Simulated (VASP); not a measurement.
**Sb: single point with PBE+D3(BJ)**

Sheet: Sb, a sheet with vacuum.

```
Sb
1.0
     3.15856    0.00000    0.00000
     0.00000    3.15856    0.00000
     0.00000    0.00000   18.00000
Sb
2
Direct
  0.00000 0.00000 0.39500
  0.50000 0.00000 0.60500
```

The cell was built by a generator and needn't be a form met in nature.

```json
{
 "Program": "VASP 6.6.1",
 "Task": "single point",
 "Functional": "PBE",
 "Dispersion": "D3(BJ)",
 "Potentials or basis": "VASP PAW PBE potentials, release 64 (Sb)",
 "Cutoff": "520 eV",
 "k mesh": "6 × 6 × 1",
 "Occupations": "gaussian, width 0.1 eV",
 "Spin": "no spin polarisation"
}
```

- Largest force: 0.512 eV/Å
- Band gap on the k mesh: none (metal or under the smearing width)
- Dispersion energy per atom: -0.264 eV
- Work function of the upper face: 4.64 eV
- Work function of the lower face: 4.64 eV

Forces on the atoms (eV/Å):
```
Sb   0.000  0.000  0.512
Sb   0.000  0.000 -0.512
```

Levels at points of the mesh, in eV from the Fermi level:
| k point | band 2 | band 3 | band 4 | band 5 | band 6 | band 7 | band 8 | band 9 |
| --- | --- | --- | --- | --- | --- | --- | --- | --- |
| (0.00, 0.00, 0.00) | -10.30 | -2.94 | -1.11 | 3.64 | 4.29 | 4.30 | 4.36 | 4.61 |
| (0.50, 0.00, 0.00) | -8.19 | -3.90 | -3.90 | -0.04 | -0.04 | 4.85 | 4.85 | 6.30 |
| (0.00, 0.50, 0.00) | -8.02 | -4.04 | -3.67 | -0.81 | 0.96 | 3.84 | 5.64 | 6.13 |
| (0.50, 0.50, 0.00) | -5.74 | -2.03 | -2.03 | -1.99 | -1.99 | 1.94 | 1.94 | 3.86 |

Run time: 26 s on 1 thread of AMD EPYC 9R45 (Zen 5), on a shared host, peak memory 0.22 GiB.

The run has no spin-orbit coupling, so splittings on Sb are missing.
